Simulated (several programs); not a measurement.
## InGa₃P₄ (ordering on zincblende) from semi-empirical methods to plane-wave DFT

An ordered 8-atom cell of InGa₃P₄ on the zincblende lattice (P-43m), relaxed with r2SCAN in the unnamed code, was computed with several methods. The symmetry is P-43m (No. 215, cubic); conventional cell a = 5.566 Å, 21.56 Å³ an atom. Ga is surrounded by 4 P at 2.38 Å; P is surrounded by 3 Ga at 2.38 Å and 1 In at 2.51 Å; In is surrounded by 4 P at 2.51 Å. Note: simulated data, non-magnetic, for a generated structure that need not be the stable one.

```
Ga P In
1.0
     5.56647    0.00000    0.00000
     0.00000    5.56647    0.00000
     0.00000    0.00000    5.56647
Ga P In
3 4 1
Direct
  0.50000 0.00000 0.00000
  0.00000 0.50000 0.00000
  0.00000 0.00000 0.50000
  0.76022 0.23978 0.23978
  0.23978 0.76022 0.23978
  0.23978 0.23978 0.76022
  0.76022 0.76022 0.76022
  0.50000 0.50000 0.50000
```

Gaps and times are for a single point on this cell; volume and bulk modulus come from each method's own relaxation or energy curve at fixed shape, which is too stiff where a cell has free coordinates or axes. Times are rough, from shared hosts (Arm Neoverse V1; Arm Neoverse V2), and each method has its own mesh and cell size. A double dagger marks a value from a curve with shape and coordinates held. PM7 (MOPAC): levels, charges or heat of formation failed a check of plausibility, so no values are given. A star marks a curve whose lowest point is an end point. PM6 (MOPAC), PM7 (MOPAC), GFN2-xTB (tblite) treat a cluster of cells at its zone centre, which samples few k points: where these miss a band edge, the gap comes out too large for that reason alone. Gaps from k meshes are read at a limited set of points (mesh, symmetry points, PBE's band edges), so each method's own least gap may be somewhat smaller. xTB and the PM methods were fitted mostly to molecules, and can miss a solid's gap by electronvolts. Minimal bases can be far off for gaps. Times of the plane-wave rungs are withheld (a dash), since they come from other jobs, hosts and meshes; the meshes of hybrids and Hartree-Fock don't converge their gaps to the digits shown. GLLB-SC's gap includes the derivative discontinuity. d marks a direct gap, i an indirect one (no mark: not told apart), a dash a value that wasn't computed or didn't pass its checks.

| method | kind | gap (eV) | own volume (Å³/atom) | bulk modulus (GPa) | atoms computed | processor time |
| --- | --- | --- | --- | --- | --- | --- |
| light PBE (260 eV, its own mesh) | light plane-wave | 1.22 d | – | – | 8 | 2.1 s |
| GFN2-xTB (tblite) | tight binding | 2.25 | 23.82*‡ | – | cluster | – |
| PM7 (MOPAC) | semi-empirical | – | – | – | cluster | – |
| PM6 (MOPAC) | semi-empirical | 6.52 | – | – | cluster | – |
| PBE/SZV (CP2K) | small basis | 1.70 d | – | – | 8 | – |
| PBE | semilocal | 1.20 d | 22.19 | 72‡ | 8 | – |
| GLLB-SC (GPAW) | model potential | 2.07 | – | – | 8 | – |
| r2SCAN | semilocal | 1.60 d | 21.56 | 82‡ | 8 | – |
| PBE/DZVP (CP2K) | small basis | 1.18 d | – | – | 8 | – |
| PBE+SOC | semilocal | 1.17 d | – | – | 8 | – |
| PBE0 | hybrid | 2.67 d | – | – | 8 | – |
| HSE06 | hybrid | 2.04 d | – | – | 8 | – |

Against HSE06 (2.04 eV) the nearest gap at the points sampled is that of GLLB-SC (GPAW) (+0.03 eV) and the farthest that of PM6 (MOPAC) (+4.48 eV). HSE06 is only a yardstick of convenience, and nearness to it can be luck.

Volumes against r2SCAN's: PBE +2.9 %.

Runs without a result: GFN1-xTB (tblite) (single point).

Only the rows marked +SOC include spin-orbit coupling.
